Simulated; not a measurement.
**CdAu: relaxing cell and atoms**

The start is CdAu, a known structure type filled with other elements, at an estimated volume. Where does it settle when we relax cell and atoms, and what is it like there?

Program: an electronic-structure code. Level of theory: DFT, PBE, no spin polarisation, plane waves, PAW. These are calculated values, not measurements.

## 1. Geometry

It takes space group P4_2/ncm (No. 138, tetragonal). The conventional cell has a = 3.805 Å, b = 3.805 Å, c = 12.010 Å, α = 90.00°, β = 90.00°, γ = 90.00°. Around Au (site symmetry 2/m) lie 2 Cd at 2.28 Å. Around Cd (site symmetry 2mm) lie 2 Au at 2.28 Å.

Coordinates:

```
Au Cd
1.0
     3.80518    0.00000    0.00000
     0.00000    3.80518    0.00000
     0.00000    0.00000   12.01038
Au Cd
4 4
Direct
  0.00000 0.00000 0.00000
  0.50000 0.00000 0.50000
  0.50000 0.50000 0.00000
  0.00000 0.50000 0.50000
  0.25000 0.25000 0.15300
  0.25000 0.25000 0.65300
  0.75000 0.75000 0.34700
  0.75000 0.75000 0.84700
```

The first density is read from a saved solution for the starting cell.

## 2. Relaxing

input.yaml

```yaml
crystal:
  lattice:
    - [3.805181, 0.0, 0.0]
    - [0.0, 3.805181, 0.0]
    - [0.0, 0.0, 12.010377]
  atoms:
    - { symbol: Au, position: [0.0, 0.0, 0.0] }
    - { symbol: Au, position: [0.5, 0.0, 0.5] }
    - { symbol: Au, position: [0.5, 0.5, 0.0] }
    - { symbol: Au, position: [0.0, 0.5, 0.5] }
    - { symbol: Cd, position: [0.25, 0.25, 0.153] }
    - { symbol: Cd, position: [0.25, 0.25, 0.653] }
    - { symbol: Cd, position: [0.75, 0.75, 0.347] }
    - { symbol: Cd, position: [0.75, 0.75, 0.847] }
  symmetry: { tolerance: 0.0003 }
kpoints:
  mp_grid: { grid: [9, 9, 3], shift: [0, 0, 0] }
magnetization:
  spin_polarized: false
scf:
  occupations: { method: fermi_dirac }
  lower_state_search: "off"
hamiltonian:
  pseudopotentials: { kind: paw }
  xc: pbe
basis:
  ecutwfc: 420
  fft_grid_basis: typed
relax:
  max_steps: 40
  cell: { p_target: 0.0 }
output:
  forces: true
  stress: true
  eigenvalues: true
  bader: true
  populations: true
  elf: true
  write_potential: true
  volumetric_format: npy
  dos:
    e_range: [-12, 8]
    de: 0.05
    projected: { site_lists: { Au: [Au], Cd: [Cd] } }
  write_density: true
checkpoint:
  read: saved_state
```

Started as:

```console
dft run input.yaml --threads 2 --pin off --max-ram 3584MiB --backend cpu --events-out ev --progress --plain --runs-dir out
```

What it wrote, cut to the lines that bear on the results:

```text
Warning: checkpoint.read: basis.xc_grid differs: saved 1, current 2 (points along each axis for each point of the dense box; where the key is left out runs that use forces, runs that use the stress, dielectric runs by a finite field, finite-displacement phonons, runs of [...]
Warning: RAYON_NUM_THREADS=2 ignored (pool sized by the plan → 2); use --threads N
[...]
Pseudopotentials: kind: paw
Pseudopotential: Au, paw, valence charge 19, recommended cutoff 420 eV (normal), Au.paw
Pseudopotential: Cd, paw, valence charge 20, recommended cutoff 420 eV (normal), Cd.paw
Functional definition: PBE
[...]
Crystal: 8 atoms, lattice volume = 173.903 Å³
Basis set: ecut = 420 eV, 3393 PW (Γ), exchange–correlation on 54×54×162 points (8 copies of the dense FFT grid, shifted against one another)
Bands: 94, of which v1, the nominal top of the filled ones, is band 78 counted from 1 (77 counted from 0)
Symmetry: 16 space group operations
Space group: P42/ncm (ITA 138), of the structure as read, at distance tolerance 1.7e-3 Å
k-points: 30 of 243
[...]
SCF iter   1: F=—  HF=-85605.361258 eV  |F-HF|=—  |Δ(HF+E_count)|=         —  Δρ=2.40e-3  dr2=5.00e-2  ethr=3.07e-5  ⟨swp⟩=2.4  Hψ=14409  notcnv=0
[...]
relax step   1: F+E_penalty+E_count = -85605.35110546 eV  Δ(F+E_penalty+E_count) = +0.000e0 eV  max|allowed force component| = 1.064e1 eV/Å  Δτ_max = 0.0000 Å  P = +37.812 GPa  Ω = 173.903 Å³  (7 SCF iters, dr2 threshold 1.00e-7 eV, accepted)
[...]
relax step   4: F+E_penalty+E_count = -85614.81001443 eV  Δ(F+E_penalty+E_count) = -5.748e-1 eV  max|allowed force component| = 2.112e-1 eV/Å  Δτ_max = 0.0603 Å  P = -0.231 GPa  Ω = 191.449 Å³  energy of the carried Pulay correction = -7.703e-3 eV  (6 SCF iters, dr2 threshold 8.00e-7 eV, accepted)
[...]
relax step   5: F+E_penalty+E_count = -85614.83249771 eV  Δ(F+E_penalty+E_count) = -2.248e-2 eV  max|allowed force component| = 4.394e-2 eV/Å  Δτ_max = 0.0394 Å  P = -0.112 GPa  Ω = 189.604 Å³  energy of the carried Pulay correction = -6.928e-3 eV  (6 SCF iters, dr2 threshold 8.00e-7 eV, accepted)
[...]
SCF iter   1: F=—  HF=-85614.837380 eV  |F-HF|=—  |Δ(HF+E_count)|=         —  Δρ=1.66e-3  dr2=1.12e-2  ethr=6.28e-6  ⟨swp⟩=2.3  Hψ=11523  notcnv=0
[...]
```

## 3. The output, continued: semilocal partner

The log, continued:

```text
SCF iter   2: F=—  HF=-85614.836597 eV  |F-HF|=—  |Δ(HF+E_count)|=   7.84e-4  Δρ=1.51e-3  dr2=6.45e-3  ethr=6.28e-6  ⟨swp⟩=2.0  Hψ=4707  notcnv=0
preconditioner: auto → Kerker (q_TF=auto, 2.643 Å⁻¹)  [metal: Δε(μ)=0.078 eV  Ē_g=10.805 eV  σ=0.100 eV  W_gap=0.19  n_scr=66 (ndim 8)  ℏωp=25.9 eV  f_vac=0.010  D(μ)=2.11/eV (n_scr^D=4)  β→0.5]
SCF iter   3: F=—  HF=-85614.834706 eV  |F-HF|=—  |Δ(HF+E_count)|=   1.89e-3  Δρ=2.65e-4  dr2=1.89e-4  ethr=4.13e-6  ⟨swp⟩=2.0  Hψ=4182  notcnv=0
SCF iter   4: F=—  HF=-85614.834687 eV  |F-HF|=—  |Δ(HF+E_count)|=   1.95e-5  Δρ=4.85e-5  dr2=1.17e-5  ethr=1.21e-7  ⟨swp⟩=2.0  Hψ=3018  notcnv=0
SCF iter   5: F=—  HF=-85614.834678 eV  |F-HF|=—  |Δ(HF+E_count)|=   8.95e-6  Δρ=2.66e-5  dr2=1.50e-6  ethr=7.51e-9  ⟨swp⟩=2.0  Hψ=4179  notcnv=0
SCF iter   6: F=-85614.834678 eV  HF=-85614.834678 eV  |F-HF|=6.98e-9  |Δ(HF+E_count)|=   6.25e-8  Δρ=6.29e-6  dr2=7.88e-8  ethr=7.73e-11  ⟨swp⟩=7.7  Hψ=19216  notcnv=0
SCF 6 converged in 6 iterations: F = -85614.834678 eV  dr2 = 7.88e-8
relax step   6: F+E_penalty+E_count = -85614.83467773 eV  Δ(F+E_penalty+E_count) = -2.180e-3 eV  max|allowed force component| = 4.957e-5 eV/Å  Δτ_max = 0.0161 Å  P = +0.002 GPa  Ω = 188.611 Å³  energy of the carried Pulay correction = -6.507e-3 eV  (6 SCF iters, dr2 threshold 1.21e-7 eV, accepted)
Basis set: ecut = 420 eV, 3699 PW (Γ), exchange–correlation on 54×54×180 points (8 copies of the dense FFT grid, shifted against one another)
Initial wavefunctions: pseudopotential atomic-orbital guess (no wavefunctions were taken with the density)
iter 1 solved again at ethr=5.59e-8 eV; its pass at ethr=3.10e-3 eV (dr2=8.72e-5 eV) is discarded
SCF iter   1: F=—  HF=-85614.831255 eV  |F-HF|=—  |Δ(HF+E_count)|=         —  Δρ=6.91e-4  dr2=2.96e-5  ethr=5.59e-8  ⟨swp⟩=3.1  Hψ=16819  notcnv=0
preconditioner: auto → Kerker (q_TF=auto, 2.643 Å⁻¹)  [metal: Δε(μ)=0.029 eV  Ē_g=10.803 eV  σ=0.100 eV  W_gap=0.07  n_scr=66 (ndim 8)  ℏωp=25.9 eV  f_vac=0.010  D(μ)=2.11/eV (n_scr^D=4)]
SCF iter   2: F=—  HF=-85614.836982 eV  |F-HF|=—  |Δ(HF+E_count)|=   5.73e-3  Δρ=3.52e-4  dr2=7.45e-6  ethr=1.90e-8  ⟨swp⟩=2.0  Hψ=3920  notcnv=0
SCF iter   3: F=—  HF=-85614.838941 eV  |F-HF|=—  |Δ(HF+E_count)|=   1.96e-3  Δρ=2.31e-5  dr2=8.32e-8  ethr=4.77e-9  ⟨swp⟩=2.0  Hψ=3843  notcnv=0
SCF iter   4: F=—  HF=-85614.838948 eV  |F-HF|=—  |Δ(HF+E_count)|=   6.93e-6  Δρ=2.33e-6  dr2=1.16e-8  ethr=5.33e-11  ⟨swp⟩=2.0  Hψ=5182  notcnv=0
SCF iter   5: F=—  HF=-85614.838948 eV  |F-HF|=—  |Δ(HF+E_count)|=   1.40e-8  Δρ=8.68e-7  dr2=3.20e-9  ethr=7.41e-12  ⟨swp⟩=1.9  Hψ=2931  notcnv=0
SCF iter   6: F=—  HF=-85614.838948 eV  |F-HF|=—  |Δ(HF+E_count)|=   1.75e-9  Δρ=3.19e-7  dr2=3.49e-10  ethr=2.05e-12  ⟨swp⟩=2.0  Hψ=3411  notcnv=0
SCF iter   7: F=-85614.838948 eV  HF=-85614.838948 eV  |F-HF|=1.46e-11  |Δ(HF+E_count)|=  1.75e-10  Δρ=4.96e-8  dr2=1.89e-11  ethr=1.00e-12  ⟨swp⟩=6.3  Hψ=11789  notcnv=0
SCF 7 converged in 7 iterations: F = -85614.838948 eV  dr2 = 1.89e-11
relax step   7: F+E_penalty+E_count = -85614.83894835 eV  Δ(F+E_penalty+E_count) = -4.271e-3 eV  max|allowed force component| = 9.253e-5 eV/Å  Δτ_max = 0.0000 Å  P = -0.024 GPa  Ω = 188.611 Å³  stress off target by 3.93e-2 GPa  SCF on the basis re-selected at this cell (its energy is not comparable with the rows above)  (7 SCF iters)
basis re-selected at this cell: Δ(F+E_penalty+E_count) = -4.271e-3 eV, ΔP = -0.025 GPa vs the last step (what re-selecting the basis moved, of the pressure what is left beyond the Pulay correction that the steps carried, after the strain that the cell walked since its last selection, with what the two solves' SCF thresholds leave and, on support functions, any second-order correction that the steps lacked; it is no measure of the basis error at this ecutwfc). The dense FFT grid was sized anew with the basis: this SCF ran on 27×27×90 points, the steps before it on 27×27×81, so part of this shift can come from that change (see relax.cell in the input reference). This SCF's stress stands 3.93e-2 GPa from its target on what of the cell is left free (relax.cell.stress_tol is 5.00e-2 GPa) and its largest allowed force component is 9.25e-5 eV/Å (relax.f_tol is 1.00e-2 eV/Å): within both
SCF converged after 7 iterations
Free energy (F): -85614.838948 eV
Harris-Foulkes:  -85614.838948 eV  (|F-HF|=1.46e-11)
Internal energy: -85614.766602 eV  (E = F + TS)
E sigma→0 (E₀):  -85614.802775 eV
Entropy (-TS):   -0.072347 eV (-9.043 meV/atom)
Fermi energy:    13.111248 eV
--- Per-component energies (eV) ---
  E_band       = -3031.797552
  E_kinetic    = 4436.930491
  E_local      = -22119.204585  (includes V_loc(G=0)·N_el)
  E_nonlocal   = 422.549593
  E_hartree    = 9908.442001
  E_xc         = -1617.702327
  E_vxc        = -1985.353530  (∫ρ·V_xc dr)
  E_paw        = -55156.400543  (= ΣΔE_a)
  E_vpaw       = -3603.609349  (= ΣTr[D̂ρ^β])
  E_aug_tail   = 0.005618  (compensation charges beyond the density's cutoff)
  E_ewald      = -21489.386850
  E_smearing   = -0.072347  (= −TS)
  E_closure    = -0.000000  (closes the sum)
  Σ components = -85614.838948   (vs F -85614.838948, Δ=0.00e0)
--- Forces (eV/Å), atoms counted from 1 ---
  atom   1  Au     0.00000000    -0.00000000     0.00000000
  atom   2  Au    -0.00000000     0.00000000     0.00000000
  atom   3  Au     0.00000000     0.00000000     0.00000000
  atom   4  Au    -0.00000000    -0.00000000    -0.00000000
  atom   5  Cd     0.00000000     0.00000000    -0.00009253
  atom   6  Cd     0.00000000     0.00000000    -0.00009253
  atom   7  Cd    -0.00000000     0.00000000     0.00009253
  atom   8  Cd    -0.00000000     0.00000000     0.00009253
  max |Σ_I F_I| component: 1.26e-29 eV/Å
--- Stress (GPa, compression-positive) ---
       -0.016044       0.000000       0.000000
        0.000000      -0.016044       0.000000
        0.000000       0.000000      -0.039290
  P = ⅓ Tr σ = -0.0238 GPa (-0.238 kbar)
--- Band table (eV; the first three rows and the last of 30) ---
  k-point 0: bands = ["-92.0391", "-92.0391", "-92.0188", "-92.0188", "-89.4614", "-89.4614", "-89.4587", "-89.4587", "-50.5308", "-50.5308", "-50.5308", "-50.5308", "-50.5132", "-50.5132", "-50.5132", "-50.5132", "-50.5014", "-50.5012", "-50.4938", "-50.4936", "-43.6323", "-43.6323", "-43.5757", "-43.5757", "-43.4805", "-43.4805", "-43.4370", "-43.4370", "-43.3673", "-43.3673", "-43.3380", "-43.3380", "4.1676", "4.1820", "4.2649", "4.3331", "4.3422", "4.4303", "4.4646", "4.4684", "4.4684", "4.5363", "4.5363", "4.6938", "4.7552", "4.7552", "4.8287", "4.8287", "4.8518", "4.8686", "5.0888", "5.1089", "5.3183", "5.7300", "6.9080", "7.0902", "7.1338", "7.2058", "7.3118", "7.3118", "8.0808", "8.8135", "8.8506", "8.8527", "8.9899", "10.1699", "10.1699", "10.5749", "10.5799", "10.5799", "10.6100", "10.6108", "10.6108", "11.4289", "11.4290", "12.6161", "12.6161", "14.8052", "17.1146", "17.1146", "17.1925", "17.5051", "17.5051", "17.5249", "17.7329", "18.0505", "18.1263", "20.0152", "20.6357", "20.6357", "20.6847", "21.4495", "21.4738", "21.4738"]
  k-point 1: bands = ["-92.0391", "-92.0391", "-92.0188", "-92.0188", "-89.4614", "-89.4614", "-89.4587", "-89.4587", "-50.5308", "-50.5308", "-50.5308", "-50.5308", "-50.5132", "-50.5132", "-50.5132", "-50.5132", "-50.5013", "-50.5012", "-50.4937", "-50.4936", "-43.6323", "-43.6323", "-43.5757", "-43.5757", "-43.4805", "-43.4805", "-43.4370", "-43.4370", "-43.3673", "-43.3673", "-43.3380", "-43.3380", "4.1712", "4.1784", "4.2849", "4.3334", "4.3366", "4.3544", "4.4740", "4.4740", "4.5264", "4.5264", "4.5666", "4.6602", "4.7746", "4.7746", "4.8136", "4.8136", "4.8561", "4.8644", "5.0944", "5.1043", "5.3880", "5.5836", "7.0085", "7.0794", "7.1460", "7.1861", "7.3121", "7.3121", "8.3406", "8.7621", "8.8511", "8.8522", "9.0142", "9.4214", "10.1696", "10.1696", "10.5802", "10.5802", "10.6102", "10.6102", "11.4289", "11.4290", "12.0831", "12.6161", "12.6161", "13.7117", "17.1850", "17.1850", "17.4278", "17.4278", "17.5688", "17.6708", "18.0685", "18.1064", "18.3929", "20.0789", "20.2879", "20.5068", "20.5068", "21.1590", "21.5901", "21.7518"]
  k-point 2: bands = ["-92.0385", "-92.0385", "-92.0194", "-92.0194", "-89.4613", "-89.4613", "-89.4588", "-89.4588", "-50.5306", "-50.5306", "-50.5303", "-50.5303", "-50.5144", "-50.5144", "-50.5137", "-50.5137", "-50.5006", "-50.5004", "-50.4938", "-50.4936", "-43.6269", "-43.6269", "-43.5696", "-43.5696", "-43.4838", "-43.4838", "-43.4350", "-43.4350", "-43.3738", "-43.3738", "-43.3424", "-43.3424", "4.1913", "4.2022", "4.2823", "4.3132", "4.3196", "4.3835", "4.4505", "4.4536", "4.5195", "4.5301", "4.5451", "4.6233", "4.7786", "4.7831", "4.7903", "4.8503", "4.8862", "4.8953", "5.0944", "5.1018", "5.4692", "5.9123", "7.0212", "7.2008", "7.2323", "7.3077", "7.4137", "7.4174", "8.1471", "8.8279", "8.8770", "8.8881", "9.0216", "9.9328", "10.1258", "10.2344", "10.5057", "10.5387", "10.5405", "10.6876", "11.2017", "11.3261", "11.3269", "12.2459", "12.2579", "14.9834", "15.5511", "15.8898", "16.5076", "17.2786", "17.4346", "17.7780", "18.1178", "18.1975", "18.3657", "20.3547", "20.5144", "20.6212", "21.3850", "21.5392", "22.0058", "22.2035"]
  k-point 29: bands = ["-92.0293", "-92.0292", "-92.0286", "-92.0286", "-89.4600", "-89.4600", "-89.4600", "-89.4600", "-50.5334", "-50.5334", "-50.5330", "-50.5330", "-50.5129", "-50.5129", "-50.5122", "-50.5122", "-50.4975", "-50.4973", "-50.4971", "-50.4969", "-43.6488", "-43.6431", "-43.5977", "-43.5915", "-43.4904", "-43.4877", "-43.4222", "-43.4205", "-43.3559", "-43.3495", "-43.3375", "-43.3326", "4.2848", "4.3131", "4.3313", "4.3934", "4.3950", "4.4274", "4.4753", "4.4926", "4.5294", "4.5568", "4.6428", "4.6716", "4.7096", "4.7484", "4.7645", "4.8023", "4.8229", "4.8238", "4.8553", "4.8586", "7.3235", "7.4229", "7.4559", "7.5642", "8.0049", "8.0314", "8.2408", "8.2495", "9.3944", "9.5282", "9.5381", "9.6488", "9.8000", "9.8131", "9.9984", "9.9995", "10.6623", "10.7470", "10.7684", "10.8238", "11.3939", "11.5864", "11.8442", "12.4130", "12.9838", "13.5264", "13.5288", "13.8204", "13.9011", "14.2466", "14.4987", "14.7026", "15.7494", "16.0145", "16.2664", "16.9081", "17.1579", "17.6415", "18.1608", "18.2921", "20.4409", "20.6404"]
--- Relaxed structure (6 steps of the walk, 6 accepted, 1 SCFs on fresh bases) ---
  F+E_penalty+E_count = -85614.83894835 eV   max|allowed force component| = 9.253e-5 eV/Å   (the final SCF, on the basis selected at the relaxed cell)
  cell:  # Å, volume = 188.6106 Å³
    - [3.84079656886591, -5.241524772147819e-34, 0.0]
    - [1.5765603864562032e-33, 3.84079656886591, 0.0]
    - [0.0, 0.0, 12.78567168862864]
  atoms:
    - { symbol: Au, position: [-5.757269658763882e-34, 1.60855583597881e-33, 2.8887077832391227e-19] }
    - { symbol: Au, position: [0.5, -1.833152619370148e-33, 0.5] }
    - { symbol: Au, position: [0.5, 0.5, 2.8887077832391217e-19] }
    - { symbol: Au, position: [-6.263403255138728e-34, 0.5, 0.5] }
    - { symbol: Cd, position: [0.25, 0.25, 0.19498199589902002] }
    - { symbol: Cd, position: [0.25, 0.25, 0.69498199589902] }
    - { symbol: Cd, position: [0.7499999999999999, 0.7499999999999999, 0.30501800410098] }
    - { symbol: Cd, position: [0.7499999999999999, 0.7499999999999999, 0.8050180041009801] }
--- Löwdin populations: 8 sites ---
  site symbol       q [e]
     0     Au     19.0699
     1     Au     19.0699
     2     Au     19.0699
     3     Au     19.0699
     4     Cd     19.4754
     5     Cd     19.4754
     6     Cd     19.4754
     7     Cd     19.4754
  spilling = 0.011658 (of n_electrons = 156.000000)
--- Bader charges: 8 sites ---
  site symbol  charge [e]  shift [e]
     0     Au     -0.2265     0.0001
     1     Au     -0.2265     0.0001
     2     Au     -0.2265     0.0001
     3     Au     -0.2265     0.0001
     4     Cd      0.2265     0.0001
     5     Cd      0.2265     0.0001
     6     Cd      0.2265     0.0001
     7     Cd      0.2265     0.0001
  estimated error of the sums over rays = 3.5e-4 e
```

It took 2.1 min on 2 threads of Arm Neoverse V2, shared host; peak memory 0.72 GiB.

The steps of the relaxation:

```csv
step,energy from step 1 (eV/cell),largest force component (eV/Å),pressure (GPa),volume (Å³)
1,0.0000,10.6362,37.81,173.90
2,-7.4173,3.4600,9.70,186.70
3,-8.8841,1.4318,7.75,175.98
4,-9.4589,0.2112,-0.23,191.45
5,-9.4814,0.0439,-0.11,189.60
6,-9.4836,0.0001,0.00,188.61
7,-9.4878,0.0001,-0.02,188.61
```

Step 1 is the start. Step 7 repeats the geometry before on a plane-wave basis chosen anew for that cell, so the energy can jump there without any move; the table keeps such jumps.

| input's cell | before | after | change |
| --- | --- | --- | --- |
| a (Å) | 3.805 | 3.841 | +0.9 % |
| b (Å) | 3.805 | 3.841 | +0.9 % |
| c (Å) | 12.010 | 12.786 | +6.5 % |
| volume (Å³/atom) | 21.74 | 23.58 | +8.5 % |

The largest move, 0.54 Å, apart from the change of the cell, is shared by several atoms, Cd7 among them.

## 4. Total and projected density of states

States per cell by energy window, from dos.tsv and pdos.tsv (tetrahedra; eV from the Fermi level):

```
from    to  total  Au s  Au d  Cd s  Cd d
-4.5  -4.0   5.20  0.24  4.54  0.26  0.08
-4.0  -3.5   6.35  0.37  5.50  0.27  0.08
-3.5  -3.0   6.32  0.28  5.70  0.21  0.07
-3.0  -2.5   6.60  0.28  5.85  0.37  0.04
-2.5  -2.0   4.67  0.35  3.66  0.51  0.03
-2.0  -1.5   2.28  0.29  1.27  0.52  0.02
-1.5  -1.0   1.48  0.29  0.47  0.46  0.01
-1.0  -0.5   1.58  0.27  0.40  0.49  0.01
-0.5   0.0   1.32  0.28  0.15  0.43  0.01
 0.0   0.5   1.18  0.25  0.10  0.28  0.01
 0.5   1.0   1.36  0.25  0.11  0.26  0.01
 1.0   1.5   1.39  0.22  0.11  0.23  0.01
 1.5   2.0   1.63  0.28  0.09  0.24  0.01
 2.0   2.5   1.26  0.17  0.06  0.14  0.00
 2.5   3.0   1.59  0.26  0.07  0.15  0.00
 3.0   3.5   1.66  0.24  0.07  0.09  0.00
```

## 5. How the electrons are shared

Gathered by element (positive charge: electrons given up): Löwdin charges also hold the electrons that the projection spills.

```csv
element,atoms,Bader charge (e),Bader volume (Å³),Löwdin charge (e)
Au,4,-0.23,23.1,-0.07
Cd,4,+0.23,24.1,+0.52
```

Löwdin charges rest on a small set of atomic orbitals that misses 1.2 % of the electrons, so they need not add up to the cell's charge and can differ from Bader's even in sign.

## 6. Real-space fields

Maps in the plane spanned by a and b at height 0.000 along c (axes of the input's cell), one cell: a runs left to right (12 points from zero), b bottom to top (12 points), 90° apart. These are the smooth PAW fields, not the true ones near the nuclei.

Valence density. Values in e/Å³, 12 rows by 12 columns:
```
11.10  8.27  3.52  0.75  0.27  0.16  0.14  0.16  0.27  0.75  3.53  8.29
 4.88  3.52  1.28  0.49  0.30  0.27  0.28  0.27  0.30  0.50  1.28  3.53
 0.96  0.75  0.49  0.39  0.50  0.74  0.95  0.74  0.50  0.39  0.50  0.75
 0.27  0.27  0.30  0.50  1.28  3.53  4.88  3.54  1.28  0.50  0.30  0.27
 0.14  0.16  0.27  0.74  3.53  8.27 11.10  8.29  3.54  0.74  0.27  0.16
 0.11  0.14  0.28  0.95  4.88 11.10 15.10 11.10  4.88  0.95  0.28  0.14
 0.14  0.16  0.27  0.74  3.54  8.29 11.10  8.27  3.53  0.74  0.27  0.16
 0.27  0.27  0.30  0.50  1.28  3.54  4.88  3.53  1.28  0.50  0.30  0.27
 0.96  0.75  0.50  0.39  0.50  0.74  0.95  0.74  0.50  0.39  0.49  0.75
 4.88  3.53  1.28  0.50  0.30  0.27  0.28  0.27  0.30  0.49  1.28  3.52
11.10  8.29  3.53  0.75  0.27  0.16  0.14  0.16  0.27  0.75  3.52  8.27
15.10 11.10  4.88  0.96  0.27  0.14  0.11  0.14  0.27  0.96  4.88 11.10
```

ELF. Values, 12 rows by 12 columns:
```
0.67 0.59 0.49 0.33 0.23 0.17 0.16 0.18 0.23 0.33 0.49 0.60
0.56 0.49 0.36 0.27 0.24 0.23 0.23 0.23 0.25 0.27 0.36 0.49
0.38 0.33 0.27 0.27 0.27 0.33 0.38 0.33 0.27 0.27 0.27 0.33
0.23 0.23 0.24 0.27 0.36 0.49 0.56 0.49 0.36 0.27 0.25 0.23
0.16 0.17 0.23 0.33 0.49 0.59 0.67 0.60 0.49 0.33 0.23 0.18
0.13 0.16 0.23 0.38 0.56 0.67 0.79 0.67 0.56 0.38 0.23 0.16
0.16 0.18 0.23 0.33 0.49 0.60 0.67 0.59 0.49 0.33 0.23 0.17
0.23 0.23 0.25 0.27 0.36 0.49 0.56 0.49 0.36 0.27 0.24 0.23
0.38 0.33 0.27 0.27 0.27 0.33 0.38 0.33 0.27 0.27 0.27 0.33
0.56 0.49 0.36 0.27 0.25 0.23 0.23 0.23 0.24 0.27 0.36 0.49
0.67 0.60 0.49 0.33 0.23 0.18 0.16 0.17 0.23 0.33 0.49 0.59
0.79 0.67 0.56 0.38 0.23 0.16 0.13 0.16 0.23 0.38 0.56 0.67
```

Atoms within 0.2 Å of the plane, in fractions of a and b: Au at (1.00, 0.00), Au at (0.50, 0.50).

At the density minimum on some short contacts:

```
contact  length (Å)  minimum at (fraction)  density (e/Å³)   ELF
Cd5–Cd7       3.059                   0.50           0.163  0.21
```

```
fraction  Cd5–Cd7
     0.2     5.48
     0.3    0.917
     0.4    0.249
     0.5    0.163
     0.6    0.248
     0.7    0.918
     0.8     5.49
```

(Smooth valence density in e/Å³ at fractions of each contact.)

(Continued in part 2 of 2.)
